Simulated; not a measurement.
System: GdCu5, a cell derived from the structure in space group 191 by a strain and random displacements, 12 atoms in the cell.

```yaml
crystal:
  lattice:
    - [-0.16849, 0.00050, 8.07567]
    - [5.10012, -0.01954, -0.10443]
    - [-2.56699, 4.35985, 0.05249]
  atoms:
    - { symbol: Gd, position: [0.80541, 0.81087, 0.06502] }
    - { symbol: Cu, position: [0.05274, 0.36436, 0.58621] }
    - { symbol: Cu, position: [0.80149, 0.52049, 0.41967] }
    - { symbol: Cu, position: [0.04850, 0.86399, 0.56749] }
    - { symbol: Cu, position: [0.80317, 0.17842, 0.72495] }
    - { symbol: Cu, position: [0.05836, 0.32964, 0.06123] }
    - { symbol: Gd, position: [0.31061, 0.84557, 0.06457] }
    - { symbol: Cu, position: [0.54814, 0.33379, 0.57045] }
    - { symbol: Cu, position: [0.30942, 0.53063, 0.41263] }
    - { symbol: Cu, position: [0.54924, 0.81662, 0.55005] }
    - { symbol: Cu, position: [0.30515, 0.17328, 0.73662] }
    - { symbol: Cu, position: [0.54507, 0.32114, 0.05180] }
```
Lattice in Å, positions in fractions of it.

Code and potentials: built-in PAW hard set, 700 eV. Settings: k-mesh 1×3×3 Γ-centred; Fermi–Dirac smearing of 0.15 eV; starting moments Gd1 7, Gd7 7 μB; no spin–orbit coupling.

One run gave:

- Pressure: -0.75 GPa

| atom | Fx (eV/Å) | Fy (eV/Å) | Fz (eV/Å) | moment (μB) |
| --- | --- | --- | --- | --- |
| Gd1 | 1.043 | 0.225 | 0.001 | 7.05 |
| Cu2 | 0.193 | -0.362 | 0.255 | 0.02 |
| Cu3 | -0.439 | -0.518 | 0.069 | 0.00 |
| Cu4 | -0.646 | -0.296 | 0.199 | 0.02 |
| Cu5 | -0.564 | 0.139 | -0.289 | 0.00 |
| Cu6 | 0.294 | 0.692 | -0.238 | 0.02 |
| Gd7 | -0.208 | 0.246 | -0.237 | 7.06 |
| Cu8 | 0.164 | -0.293 | 0.261 | 0.02 |
| Cu9 | -0.547 | -0.424 | -1.029 | 0.00 |
| Cu10 | 0.670 | 0.425 | 0.720 | 0.02 |
| Cu11 | 0.038 | -0.237 | -0.335 | 0.00 |
| Cu12 | 0.000 | 0.404 | 0.623 | 0.02 |
Site moments are counted near each atom and needn't add up to the net moment.

Q: Which level of theory was it?
A. PBE
B. r²SCAN

A: B. All runs:

```csv
level,pressure (GPa),rms force (eV/Å)
PBE,3.48,0.816
r²SCAN,-0.75,0.773
```

The stress includes the program's correction for the finite plane-wave basis.

The k-mesh is coarse, so these values belong to this mesh and can lie far from the converged ones. With an open f shell the self-consistent state may not be the lowest one. Potentials made with PBE were used with another functional (at least in: built-in PAW hard set, 700 eV (r²SCAN)).
